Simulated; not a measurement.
FeBO3: Contact hyperfine fields

Cell: a COD entry whose atoms were relaxed with PBE, the cell held.

```
Fe B O
1.0
     2.31300    1.33541    4.83100
    -2.31300    1.33541    4.83100
     0.00000   -2.67082    4.83100
Fe B O
2 2 6
Direct
  0.00000 0.00000 0.00000
  0.50000 0.50000 0.50000
  0.25000 0.25000 0.25000
  0.75000 0.75000 0.75000
  0.54798 0.95202 0.25000
  0.25000 0.54798 0.95202
  0.95202 0.25000 0.54798
  0.45202 0.04798 0.75000
  0.75000 0.45202 0.04798
  0.04798 0.75000 0.45202
```

Atoms are numbered from 1 in the order listed; like atoms form one site, named after its first atom.

Computed with an electronic-structure code: DFT, PBE+U (U = 4.0 eV on Fe d), plane waves and PAW, scalar-relativistic, collinear spin, 420 eV cutoff, Γ-centred 12×12×12 k-points, Fermi–Dirac smearing 0.05 eV. Start moments as typed (μB): 5 -5 0 0 0 0 0 0 0 0 by atom. The program fits them to the shells of the files, so those used differ somewhat.

B_c = (2μ₀/3)μB(ρ↑ − ρ↓), with the spin density averaged over the Thomson radius around the nucleus, 7.77 T per e/Å³, positive along the up direction of the run. The valence column is what the valence and semicore waves of the PAW files give as listed; the rest comes from solving these waves and the inner shells again in each spin's potential.

Q: Give the site moments and the Fermi-contact fields.

A: The cell's net moment is 0.00 μB. One atom of each set is listed; on Fe some atoms of the set carry the same values with the opposite sign.

```json
{"site": "Fe", "atom": "1", "m (μB)": "3.95", "B_c (T)": "-34.8", "valence column (T)": "45.5", "rest (T)": "-80.3"}
{"site": "B", "atom": "3", "m (μB)": "0.00", "B_c (T)": "0.0", "valence column (T)": "0.0", "rest (T)": "0.0"}
{"site": "O", "atom": "5", "m (μB)": "0.00", "B_c (T)": "0.0", "valence column (T)": "0.0", "rest (T)": "0.0"}
```

On Fe the field amounts to -8.8 T per μB of the site's moment: core polarisation sets it against the moment.

At this cell the PBE+U pressure is 8 GPa, so with PBE+U the cell would grow if it were relaxed. The magnetic order is the one that the run reached from its start moments, not necessarily the measured one. Semilocal functionals underestimate core polarisation, so for a given moment the contact field on a magnetic ion comes out too small, by up to a factor of two. Orbital and dipolar fields are left out; they are small for half-filled shells and for d³ or d⁸ ions in regular octahedra, but can rival the contact field on other open-shell ions. The positions come from a relaxation that may have had another order of the moments. The zeros on B and O can come from up and down neighbours that cancel in this order.

Hardware: 4 threads of Intel Xeon Platinum 8488C (Sapphire Rapids) (x86_64; 16 cores open to the job, memory cap 8.0 GiB, no GPU), a shared host with a load of 0.8 a core. Wall time 2 min, CPU time 6.7 min, peak memory 2.5 GiB.
